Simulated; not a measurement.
All numbers below come from DFT PBE, scalar-relativistic, plane waves, PAW. All cells share a 420 eV cutoff and Γ-centred k meshes spaced at most about 0.3 Å⁻¹ (about 0.25 or finer for metals, 2π included). No spin polarisation.

Each guess is relaxed in cell and atoms at zero pressure, on a coarse mesh first where it starts far from rest and then on a converged one. The steps can't lower the symmetry of the start, but it can rise. Energies are static (0 K, no zero-point motion).

Two unrelaxed guesses for Al2B2N:

Guess 1.

```
Al B N
1.0
     3.52028    0.00000    0.00000
    -1.76014    3.04865    0.00000
     0.00000    0.00000    5.86144
Al B N
2 2 1
Direct
  0.33333 0.66667 0.61946
  0.66667 0.33333 0.38054
  0.33333 0.66667 0.23811
  0.66667 0.33333 0.76189
  0.00000 0.00000 0.00000
```

Guess 2.

```
Al B N
1.0
     3.04512    0.00000    0.00000
     0.00000    3.04512    0.00000
     0.00000    0.00000    6.43877
Al B N
2 2 1
Cartesian
  1.5226 1.5226 0.9224
  1.5226 1.5226 5.5164
  1.5226 0.0000 0.0000
  0.0000 1.5226 0.0000
  0.0000 0.0000 3.2194
```

Question: Which guess leads to the lower structure, and by how much?

Answer: Guess 1 ends lower, by 0.76 eV/atom. Guess 1: P-3m1 at 12.6 Å³/atom → P-3m1 at 9.1 Å³/atom; Guess 2: P4/mmm at 11.9 Å³/atom → P4/mmm at 9.0 Å³/atom. Counting B or N atoms around Al (for each partner element, those within 1.25 times its shortest distance or 1.15 times the sum of covalent radii, where it is the nearest in units of that sum or under 1.3), the end of guess 1 has Al 7 and the end of guess 2 has Al 8. The end of guess 1 and the end of guess 2 both hold B–B nets. End of guess 1. Conventional cell: a = 2.977 Å, c = 5.915 Å. Al has 1 B at 2.03 Å, 3 N at 2.07 Å and 3 B at 2.33 Å; around B lie 3 B at 1.78 Å, 1 Al at 2.03 Å and 3 Al at 2.33 Å; N is surrounded by 6 Al at 2.07 Å. End of guess 2. Conventional cell: a = 2.732 Å, c = 6.047 Å. Al has 4 B at 2.25 Å, 4 N at 2.29 Å, 1 Al at 2.48 Å and 4 Al at 2.73 Å; around B lie 4 B at 1.93 Å and 4 Al at 2.25 Å; around N lie 8 Al at 2.29 Å and 4 N at 2.73 Å.

Cells without such a test can be saddle points. Shaken at random and relaxed again, the end of guess 1 came back.
